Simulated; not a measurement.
# Trial structures of Sc2Ga5As: starts and ends

Method: DFT PBE, scalar-relativistic, plane waves, PAW. All cells share a 420 eV cutoff and Γ-centred k meshes spaced about 0.3 Å⁻¹ or finer (0.25 for metals, 2π included). No spin polarisation in the final relaxations.

Each guess was relaxed in cell and atoms at zero pressure, within the symmetry of its start. These are static total energies at zero pressure. Coordination counts Ga or Sc atoms around As (for each partner element, those within 1.25 times its shortest distance or 1.15 times the sum of covalent radii, where it is the nearest in units of that sum or under 1.3; a plus sign parts groups by distance over the sum of covalent radii).

| guess | made from | start group | V start (Å³/atom) | end group | V end (Å³/atom) | coordination at the end | gap on mesh (eV) | E over the lowest end (meV/atom) |
| --- | --- | --- | --- | --- | --- | --- | --- | --- |
| 1 | a cell proposed by chemical analogy | P4/mmm | 18.3 | ? | ? | ? | ? | ? |
| 2 | a cell proposed by chemical analogy | P4/mmm | 18.3 | P4/mmm | 17.9 | As 4+8 | 0 | 20 |
| 3 | a cell proposed by chemical analogy | P4/nmm | 18.3 | P4/nmm | 18.4 | As 5+4 | 0 | 0 |
| 4 | a cell proposed by chemical analogy | I4/mmm | 18.3 | I4/mmm | 17.9 | As 4+8 | 0 | 23 |

Guess 1 as it starts:

```yaml
crystal:
  lattice:
    - [4.10000, 0.00000, 0.00000]
    - [0.00000, 4.10000, 0.00000]
    - [0.00000, 0.00000, 8.71000]
  atoms:
    - { symbol: Sc, position: [0.50000, 0.50000, 0.50000] }
    - { symbol: Sc, position: [0.00000, 0.00000, 0.00000] }
    - { symbol: Ga, position: [0.00000, 0.50000, 0.75000] }
    - { symbol: Ga, position: [0.50000, 0.00000, 0.75000] }
    - { symbol: Ga, position: [0.50000, 0.50000, 0.00000] }
    - { symbol: Ga, position: [0.00000, 0.50000, 0.25000] }
    - { symbol: Ga, position: [0.50000, 0.00000, 0.25000] }
    - { symbol: As, position: [0.00000, 0.00000, 0.50000] }
```

**Question.** Predict the end of this guess and its energy over the lowest end.

**Answer.** It ends in space group P4/mmm (No. 123), with a = 3.901 Å, c = 9.446 Å, 18.0 Å³/atom and no gap. It lies 33 meV/atom over the lowest end, above guess 4 and so the highest of the set. Counting Ga or Sc atoms around As, this end has As 4 and the lowest (guess 3) has As 5+4.

```cif
data_structure
_symmetry_space_group_name_H-M 'P 1'
_symmetry_Int_Tables_number 1
_cell_length_a 3.9006
_cell_length_b 3.9006
_cell_length_c 9.4461
_cell_angle_alpha 90.000
_cell_angle_beta 90.000
_cell_angle_gamma 90.000
_cell_volume 143.72
loop_
_atom_site_label
_atom_site_type_symbol
_atom_site_fract_x
_atom_site_fract_y
_atom_site_fract_z
_atom_site_occupancy
Sc1 Sc 0.50000 0.50000 0.50000 1
Sc2 Sc 0.00000 0.00000 0.00000 1
Ga1 Ga 0.00000 0.50000 0.75967 1
Ga2 Ga 0.50000 0.00000 0.75967 1
Ga3 Ga 0.50000 0.50000 0.00000 1
Ga4 Ga 0.00000 0.50000 0.24033 1
Ga5 Ga 0.50000 0.00000 0.24033 1
As1 As 0.00000 0.00000 0.50000 1
```

The zero of energy is the elements' standard structures at the same level; no fitted shifts are applied.

**Question.** Is the lowest end bound against the elements?

**Answer.** Yes: its formation energy is −0.50 eV/atom. A negative formation energy is needed for stability but isn't enough: competing phases decide.

The k mesh leaves some 4 meV/atom of noise in the energy of each metallic cell. The reference form of As is held partly by dispersion forces, which this level lacks. Cells relaxed within their symmetry can be saddle points. A lower structure may well exist outside this small set. Some candidate types were left out of the draw beforehand, so a known form may be missing.

Run times: 8 of the runs behind this (PBE cell relaxation; inputs of 8 to 16 atoms) took 52 s to 8 min of wall time each (median 2.6 min), on one thread of Intel Xeon at 2.7 GHz. Launch command: `dft run input.yaml --threads 1 --pin off --max-ram 2560MiB --backend cpu --events-out ev --progress --plain --runs-dir out`. The hosts were shared, so the times are rough. The program was a development build.
